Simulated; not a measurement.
Ti started on an In site in bixbyite In2O3, 80 atoms, charge −1 (first site at 0.534, 0.500, 0.250 in fractions of the cell)

All numbers come from an electronic-structure code (PAW, plane waves, no spin–orbit coupling) at the single k point (¼, ¼, ¼) without its symmetry partners. The atoms were relaxed with PBEsol in a fixed cell; other functionals are single points on those atoms unless said otherwise. The valence top and gap of the host come from its small cell on a dense mesh, with the band extrema sought between the mesh points, lined up by the mean potential, PBEsol gap 1.04 eV, r²SCAN gap 1.65 eV. The charge correction uses an assumed dielectric constant of 9.

Cell: a = 10.161 Å, b = 10.161 Å, c = 10.161 Å, α = 90.00°, β = 90.00°, γ = 90.00°.

Nearest atoms after relaxation, from the placed atom (for vacancies from the middle of the vacant sites): O at 1.92 Å, O at 1.93 Å, O at 1.95 Å, O at 1.96 Å, O at 2.16 Å, O at 2.17 Å, In at 3.36 Å, In at 3.36 Å.

Chemical potentials μ are those of reference phases of the elements at zero temperature by the same functional (the usual solids, diamond for C, grey Sn, and the molecules H2, N2, O2, F2, Cl2, Br2 and S8).

| functional | E(defect) − E(host) − Σ nμ + q·E_VBM (eV) | monopole (eV) | alignment (eV) | formation energy at E_F = VBM (eV) | moment (μB) | wall time, shared host |
| --- | --- | --- | --- | --- | --- | --- |
| PBEsol | -1.52 | 0.22 | -0.06 | -1.36 | 0.0 | 61 s on NVIDIA H100 (relaxation) |

**Question.** Estimate the formation energy and moment that r²SCAN gives on these atoms.

**Answer.** -0.59 eV at E_F = VBM (-0.74 eV before the monopole term 0.22 eV and the alignment -0.07 eV), moment 0.0 μB.

**Question.** How does the monopole term follow by hand for this cubic cell?

**Answer.** q²·α·e²/(4πε₀)/(2εL) with the Madelung constant α = 2.837 and e²/4πε₀ = 14.40 eV·Å: 1 × 2.837 × 14.40 / (2 × 9 × 10.161) = 0.22 eV.

r²SCAN one-electron levels near the gap (the ten most localised at most), from the host's valence top, not corrected for the charge's images:

| level (eV) | spin | filling | atoms sharing it | element of the atom with most weight |
| --- | --- | --- | --- | --- |
| -0.29 | up | 1.00 | 37.7 | spread |
| -0.29 | down | 1.00 | 37.7 | spread |
| -0.27 | up | 1.00 | 39.0 | spread |
| -0.27 | down | 1.00 | 39.0 | spread |
| -0.23 | up | 1.00 | 35.2 | spread |
| -0.23 | down | 1.00 | 35.2 | spread |
| -0.21 | up | 1.00 | 31.9 | spread |
| -0.21 | down | 1.00 | 31.9 | spread |
| -0.15 | up | 1.00 | 35.4 | spread |
| -0.15 | down | 1.00 | 35.4 | spread |

The charge may sit partly in a band of the host, at the cell's one k point and not at the band edge; then the formation energy is too high and the charge correction doesn't apply as it stands.

All elements are taken at their own reference at once; growth conditions shift these energies, within the limits that competing phases set.

One k point and a cell of this size can leave errors of several tenths of an eV in such numbers.
